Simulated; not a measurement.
# TaN/MgO/TaN: conductance against the thickness of the layer, part 2 of 7

Wanted: T(E), the conductance and its decay constant for TaN/MgO/TaN. Both electrodes are TaN rock salt(111); the barrier is MgO rock salt(111) (O and Mg faces). In the first transport cell, after relaxation, the nearest pair of electrode and barrier is Ta–O at 1.93 Å, along the normal, at the lower face and Ta–Mg at 3.12 Å, at a slant, at the upper one. All share a net of side 3.005 Å, which strains the lower electrode by -3.9 % and the barrier by +0.0 %, against typed lattice constants near PBE's. The first steps treat the bulk electrodes alone.

PBE DFT, plane waves, PAW files (the session's first sound run).

So far: The structure; Layer spacing of the electrode.

## Step 3: Relaxation

System of this step: TaN/MgO/TaN. The cell holds 14 atoms: 4 N, 4 Ta, 3 O and 3 Mg. Its edges and angles: a = 3.005 Å, b = 3.005 Å, c = 35.048 Å, α = 90.0°, β = 90.0°, γ = 120.0°. Vacuum lies along c.

Tunnelling depends exponentially on distance, so the interfaces are relaxed first. A short slab in vacuum serves: only the barrier and the layers next to it are taken over, and later cells can add or drop layers in the barrier's middle. The dipole correction removes the field that unlike faces would set up across the vacuum.

input.yaml reads:

```yaml
crystal:
  lattice:
    - [3.005, 0.0, 0.0]
    - [-1.5025, 2.6024063384, 0.0]
    - [0.0, 0.0, 35.047900478]
  atoms:
    - { symbol: "N", position: [0.0, 0.0, 0.2282590367] }
    - { symbol: Ta, position: [0.33333333, 0.66666667, 0.2656465738] }
    - { symbol: "N", position: [0.66666667, 0.33333333, 0.303034111] }
    - { symbol: Ta, position: [0.0, 0.0, 0.3404216482] }
    - { symbol: O, position: [0.0, 0.0, 0.409184683] }
    - { symbol: Mg, position: [0.33333333, 0.66666667, 0.4441918461] }
    - { symbol: O, position: [0.66666667, 0.33333333, 0.4791990092] }
    - { symbol: Mg, position: [0.0, 0.0, 0.5142061723] }
    - { symbol: O, position: [0.33333333, 0.66666667, 0.5492133354] }
    - { symbol: Mg, position: [0.66666667, 0.33333333, 0.5842204985] }
    - { symbol: Ta, position: [0.0, 0.0, 0.6595783518] }
    - { symbol: "N", position: [0.33333333, 0.66666667, 0.696965889] }
    - { symbol: Ta, position: [0.66666667, 0.33333333, 0.7343534262] }
    - { symbol: "N", position: [0.0, 0.0, 0.7717409633] }
kpoints:
  mp_grid: { grid: [12, 12, 1] }
scf:
  occupations: { method: fermi_dirac, width: 0.1 }
  max_iter: 150
hamiltonian:
  xc: pbe
efield:
  axis: 3
  dipole_correction: true
relax:
  f_tol: 0.04
  max_steps: 60
output:
  forces: true
```

Command:

```
$ dft run input.yaml --threads 4 --pin off --max-ram 12288MiB --backend cpu --events-out ev --progress --plain --runs-dir out
```

Numbers of over 12 decimals in the logs are rounded to 6 here.

What it wrote:

```text
[...]
Crystal: 14 atoms, lattice volume = 274.083 Å³
Basis set: ecut = 420 eV, 5169 PW (Γ), exchange–correlation on 48×48×480 points (8 copies of the dense FFT grid, shifted against one another)
Bands: 74, of which v1, the nominal top of the filled ones, is band 60 counted from 1 (59 counted from 0)
Symmetry: 6 space group operations
[...]
k-points: 19 of 144 (time reversal used)
[...]
SCF iter   1: F=—  HF=-48748.057963 eV  |F-HF|=—  |Δ(HF+E_count)|=         —  Δρ=8.06e-3  dr2=1.60e0  ethr=1.77e-3  p=0.004 e·Å  D=2.47e-3 V/Å  ΔV_dip=-0.09 eV  dr2_dipole=1.21e-2  V_vac-E_F(+/−)=7.25/7.33 eV  ⟨swp⟩=8.6  Hψ=6936  notcnv=0  defer=11
efield: sawtooth ramp at fractional position 0.9500 (placed from the atoms, in the widest stretch of the axis that holds none; the zero of the levels goes with the place), width 0.1000; the density the first Hamiltonian is built on has a dipole p = 0.004 e·Å; the dipole correction subtracts the counter field D = 2.47e-3 V/Å, which shifts the + side's vacuum level by -0.09 eV against the − side's; the planar-averaged density in the ramp window peaks in size at 1.1e-4 e/Å³
[...]
SCF iter   2: F=—  HF=-48748.002743 eV  |F-HF|=—  |Δ(HF+E_count)|=   5.52e-2  Δρ=8.85e-3  dr2=5.72e-1  ethr=1.33e-3  p=0.007 e·Å  D=4.79e-3 V/Å  ΔV_dip=-0.17 eV  dr2_dipole=4.58e-5  V_vac-E_F(+/−)=7.55/7.71 eV  ⟨swp⟩=2.4  Hψ=1957  notcnv=0  defer=37
[...]
SCF iter   9: F=-48747.937044 eV  HF=-48747.937052 eV  |F-HF|=8.44e-6  |Δ(HF+E_count)|=   6.65e-6  Δρ=4.32e-5  dr2=9.89e-6  ethr=3.33e-8  p=0.004 e·Å  D=2.38e-3 V/Å  ΔV_dip=-0.08 eV  dr2_dipole=2.86e-7  V_vac-E_F(+/−)=7.43/7.51 eV  ⟨swp⟩=3.9  Hψ=5465  notcnv=0
SCF 1 converged in 9 iterations: F = -48747.937044 eV  dr2 = 9.89e-6
[...]
relax step   1: F+E_penalty+E_count = -48747.93704397 eV  Δ(F+E_penalty+E_count) = +0.000e0 eV  max|allowed force component| = 5.316e0 eV/Å  Δτ_max = 0.0000 Å  (9 SCF iters, dr2 threshold 4.00e-5 eV, accepted)
[...]
SCF iter   1: F=—  HF=-48751.356620 eV  |F-HF|=—  |Δ(HF+E_count)|=         —  Δρ=2.13e-2  dr2=7.18e0  ethr=3.10e-3  p=0.004 e·Å  D=2.38e-3 V/Å  ΔV_dip=-0.08 eV  dr2_dipole=2.78e0  V_vac-E_F(+/−)=7.20/7.29 eV  ⟨swp⟩=6.8  Hψ=4169  notcnv=0  defer=12
efield: sawtooth ramp at fractional position 0.9500 (handed on by an earlier solve), width 0.1000; the density the first Hamiltonian is built on has a dipole p = 0.004 e·Å; the dipole correction subtracts the counter field D = 2.38e-3 V/Å, which shifts the + side's vacuum level by -0.08 eV against the − side's; the planar-averaged density in the ramp window peaks in size at 6.3e-6 e/Å³
[...]
SCF iter   2: F=—  HF=-48751.129147 eV  |F-HF|=—  |Δ(HF+E_count)|=   2.27e-1  Δρ=1.94e-2  dr2=3.25e0  ethr=3.10e-3  p=-0.012 e·Å  D=-7.97e-3 V/Å  ΔV_dip=0.28 eV  dr2_dipole=1.30e0  V_vac-E_F(+/−)=5.21/4.93 eV  ⟨swp⟩=3.2  Hψ=2542  notcnv=0  defer=33
[...]
SCF iter   8: F=-48750.822467 eV  HF=-48750.822482 eV  |F-HF|=1.42e-5  |Δ(HF+E_count)|=   3.63e-6  Δρ=4.24e-5  dr2=2.24e-5  ethr=5.53e-8  p=-0.005 e·Å  D=-3.21e-3 V/Å  ΔV_dip=0.11 eV  dr2_dipole=1.12e-7  V_vac-E_F(+/−)=5.90/5.79 eV  ⟨swp⟩=4.5  Hψ=3988  notcnv=0
SCF 2 converged in 8 iterations: F = -48750.822467 eV  dr2 = 2.24e-5
relax step   2: F+E_penalty+E_count = -48750.82246738 eV  Δ(F+E_penalty+E_count) = -2.885e0 eV  max|allowed force component| = 2.286e0 eV/Å  Δτ_max = 0.1941 Å  (8 SCF iters, dr2 threshold 1.00e-4 eV, accepted)
[...]
SCF iter   7: F=-48751.099239 eV  HF=-48751.099259 eV  |F-HF|=1.95e-5  |Δ(HF+E_count)|=   2.41e-5  Δρ=6.41e-5  dr2=3.06e-5  ethr=8.33e-8  p=-0.009 e·Å  D=-5.90e-3 V/Å  ΔV_dip=0.21 eV  dr2_dipole=4.59e-7  V_vac-E_F(+/−)=5.64/5.43 eV  ⟨swp⟩=3.7  Hψ=5660  notcnv=0
SCF 3 converged in 7 iterations: F = -48751.099239 eV  dr2 = 3.06e-5
relax step   3: F+E_penalty+E_count = -48751.09923907 eV  Δ(F+E_penalty+E_count) = -2.768e-1 eV  max|allowed force component| = 3.396e0 eV/Å  Δτ_max = 0.1947 Å  (7 SCF iters, dr2 threshold 1.00e-4 eV, accepted)
[...]
relax step   4: F+E_penalty+E_count = -48751.35560161 eV  Δ(F+E_penalty+E_count) = -2.564e-1 eV  max|allowed force component| = 3.048e-1 eV/Å  Δτ_max = 0.1542 Å  (9 SCF iters, dr2 threshold 1.00e-4 eV, accepted)
[...]
relax step   5: F+E_penalty+E_count = -48751.36652495 eV  Δ(F+E_penalty+E_count) = -1.092e-2 eV  max|allowed force component| = 5.006e-1 eV/Å  Δτ_max = 0.0904 Å  (7 SCF iters, dr2 threshold 5.81e-6 eV, accepted)
[...]
relax step   6: F+E_penalty+E_count = -48751.37595101 eV  Δ(F+E_penalty+E_count) = -9.426e-3 eV  max|allowed force component| = 9.225e-2 eV/Å  Δτ_max = 0.0190 Å  (6 SCF iters, dr2 threshold 1.57e-5 eV, accepted)
SCF iter   1: F=—  HF=-48751.376276 eV  |F-HF|=—  |Δ(HF+E_count)|=         —  Δρ=5.19e-4  dr2=1.65e-2  ethr=5.67e-5  p=-0.005 e·Å  D=-3.37e-3 V/Å  ΔV_dip=0.12 eV  dr2_dipole=1.20e-2  V_vac-E_F(+/−)=5.69/5.57 eV  ⟨swp⟩=2.0  Hψ=2145  notcnv=0  defer=27
[...]
SCF iter   7: F=-48751.376224 eV  HF=-48751.376224 eV  |F-HF|=3.43e-8  |Δ(HF+E_count)|=   1.77e-7  Δρ=3.39e-6  dr2=7.48e-8  ethr=8.33e-11  p=-0.003 e·Å  D=-2.31e-3 V/Å  ΔV_dip=0.08 eV  dr2_dipole=1.11e-9  V_vac-E_F(+/−)=5.67/5.59 eV  ⟨swp⟩=5.3  Hψ=5162  notcnv=0
SCF 7 converged in 7 iterations: F = -48751.376224 eV  dr2 = 7.48e-8
relax step   7: F+E_penalty+E_count = -48751.37622386 eV  Δ(F+E_penalty+E_count) = -2.728e-4 eV  max|allowed force component| = 2.221e-2 eV/Å  Δτ_max = 0.0077 Å  (7 SCF iters, accepted)
SCF converged after 7 iterations
Free energy (F): -48751.376224 eV
[...]
Internal energy: -48751.211431 eV  (E = F + TS)
E sigma→0 (E₀):  -48751.293827 eV
Entropy (-TS):   -0.164793 eV (-11.771 meV/atom)
Fermi energy:    6.103825 eV
Dipole field:    D = -0.002267 V/Å  (p = -0.003434 e·Å, saw-weighted, corrected)
Work function:   Φ+ = 5.6653 eV   Φ− = 5.5859 eV
Levels:          The Fermi level and band energies are counted from a zero that moves with the ramp; work functions are not
[...]
--- Forces (eV/Å), atoms counted from 1 ---
  atom   1  N      0.00000000     0.00000000     0.00050446
  atom   2  Ta     0.00000000     0.00000000    -0.00038437
  atom   3  N      0.00000000    -0.00000000    -0.00057108
  atom   4  Ta     0.00000000     0.00000000    -0.00203562
  atom   5  O     -0.00000000    -0.00000000     0.00331717
  atom   6  Mg     0.00000000     0.00000000    -0.00431517
  atom   7  O      0.00000000     0.00000000     0.00660635
  atom   8  Mg     0.00000000     0.00000000    -0.00856198
  atom   9  O      0.00000000     0.00000000     0.00221329
  atom  10  Mg    -0.00000000     0.00000000    -0.00578193
  atom  11  Ta     0.00000000    -0.00000000     0.02221138
  atom  12  N      0.00000000     0.00000000     0.00735561
  atom  13  Ta     0.00000000    -0.00000000    -0.02099989
  atom  14  N      0.00000000    -0.00000000     0.00053041
  max |Σ_I F_I| component: 8.86e-5 eV/Å
--- Relaxed structure (7 steps of the walk, 7 accepted, 0 SCFs on fresh bases) ---
  F+E_penalty+E_count = -48751.37622386 eV   max|allowed force component| = 2.221e-2 eV/Å
  atoms:
    - { symbol: N, position: [3.021866336931733e-17, 8.633903819815006e-18, 0.245582] }
    - { symbol: Ta, position: [0.333333, 0.666667, 0.273543] }
    - { symbol: N, position: [0.666667, 0.333333, 0.312150] }
    - { symbol: Ta, position: [2.2553588516718983e-17, 6.4438824333496884e-18, 0.353351] }
    - { symbol: O, position: [-1.1974798322414538e-18, -3.4213709492600233e-19, 0.408498] }
    - { symbol: Mg, position: [0.333333, 0.666667, 0.439040] }
    - { symbol: O, position: [0.666667, 0.333333, 0.475528] }
    - { symbol: Mg, position: [-8.589462381603687e-18, -2.4541321090294476e-18, 0.509282] }
    - { symbol: O, position: [0.333333, 0.666667, 0.545553] }
    - { symbol: Mg, position: [0.666667, 0.333333, 0.580171] }
    - { symbol: Ta, position: [-9.315628451184028e-18, -2.661608128908482e-18, 0.654238] }
    - { symbol: N, position: [0.333333, 0.666667, 0.692401] }
    - { symbol: Ta, position: [0.666667, 0.333333, 0.731400] }
    - { symbol: N, position: [-2.139123186174035e-17, -6.111780531922503e-18, 0.759478] }
```

Run time: 61 s. Hardware: 4 threads of Arm Neoverse V1, shared host; peak memory 0.87 GiB; 4 min of CPU time.

Step by step:

```tsv
step	energy less that of the first step (eV)	largest force component (eV/Å)
1	0.0000	5.3163
2	-2.8854	2.2863
3	-3.1622	3.3964
4	-3.4186	0.3048
5	-3.4295	0.5006
6	-3.4389	0.0923
7	-3.4392	0.0222
```

Forces are held to the 6 operations that the run works with; a distortion that breaks them can't arise in this run.

The atoms that moved most (Å):

```tsv
atom	dx	dy	dz	length
N1	0.000	0.000	0.607	0.607
Ta4	0.000	0.000	0.453	0.453
N14	0.000	0.000	-0.430	0.430
N3	0.000	0.000	0.320	0.320
Ta2	0.000	0.000	0.277	0.277
Ta11	0.000	0.000	-0.187	0.187
Mg6	0.000	0.000	-0.181	0.181
Mg8	0.000	0.000	-0.173	0.173
```

Numbers from this step:

```yaml
free_energy: -48751.3762 eV
fermi_energy: 6.104 eV
work_function_upper_face: 5.665 eV
work_function_lower_face: 5.586 eV
dipole_moment: -0.003434 e·Å
dipole_field: -0.002267 V/Å
```

The largest force component on a free atom ends at 0.022 eV/Å. The work functions of the outer faces are 5.59 and 5.67 eV.

(Part 2 of 7 ends here.)

[Logs are printed without paths, hosts, clocks, repeated set-up lines and the standing remarks that a program may print on its own settings, such as how far it seeks lower states.]

[Hosts, paths, dates, database ids (printed as entryN), source tags and the programs' standing remarks are cut or masked in the printed files.]
